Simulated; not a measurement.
Ti₅Si₃ under strain: Coordination and ⁴⁹Ti quadrupole coupling

Cell: a COD entry, relaxed with PBE at fixed cell and then changed (z compressed by 1 %, ions relaxed).

```cif
data_structure
_symmetry_space_group_name_H-M 'P 1'
_symmetry_Int_Tables_number 1
_cell_length_a 7.4650
_cell_length_b 7.4650
_cell_length_c 5.1104
_cell_angle_alpha 90.000
_cell_angle_beta 90.000
_cell_angle_gamma 120.000
_cell_volume 246.63
loop_
_atom_site_label
_atom_site_type_symbol
_atom_site_fract_x
_atom_site_fract_y
_atom_site_fract_z
_atom_site_occupancy
Ti1 Ti 0.33333 0.66667 0.00000 1
Ti2 Ti 0.66667 0.33333 0.50000 1
Ti3 Ti 0.66667 0.33333 0.00000 1
Ti4 Ti 0.33333 0.66667 0.50000 1
Ti5 Ti 0.24992 0.00000 0.25000 1
Ti6 Ti 0.24992 0.24992 0.75000 1
Ti7 Ti 0.00000 0.24992 0.25000 1
Ti8 Ti 0.75008 0.00000 0.75000 1
Ti9 Ti 0.75008 0.75008 0.25000 1
Ti10 Ti 0.00000 0.75008 0.75000 1
Si11 Si 0.60803 0.00000 0.25000 1
Si12 Si 0.60803 0.60803 0.75000 1
Si13 Si 0.00000 0.60803 0.25000 1
Si14 Si 0.39197 0.00000 0.75000 1
Si15 Si 0.39197 0.39197 0.25000 1
Si16 Si 0.00000 0.39197 0.75000 1
```

Sites (sets of like atoms) are named by element and the number of their first atom in this list.

The numbers come from a DFT calculation (PBE, plane waves and PAW, scalar-relativistic, 420 eV cutoff, Γ-centred 6×6×7 k-points, Fermi–Dirac smearing 0.05 eV).

Q(⁴⁹Ti) = 247.0 mb.

Q: Order the Ti environments from the weakest to the strongest quadrupole coupling.
A. Ti5: 5 Si at 2.57–2.77 Å, 10 Ti at 3.12–3.23 Å
B. Ti1: 2 Ti at 2.56 Å, 6 Si at 2.63 Å

A: B (6.09 MHz, η = 0.00), A (21.2 MHz, η = 0.36).

An axis of threefold or higher order runs through Ti1, so V_zz lies along it and η is zero.

With no gap above 0.1 eV, as in a metal, the gradients converge slowly in k; expect changes of a tenth or more on a denser mesh.

Run time: the run behind this (16 atoms in its input) took 9.9 s of wall time on 4 threads of AMD EPYC 9R45 (Zen 5), with a peak memory of 1.2 GiB. Launch command: `dft run input.yaml --threads 4 --pin off --max-ram 8192MiB --backend cpu --events-out ev --progress --plain --runs-dir out`. The host was shared, and the program was a development build.
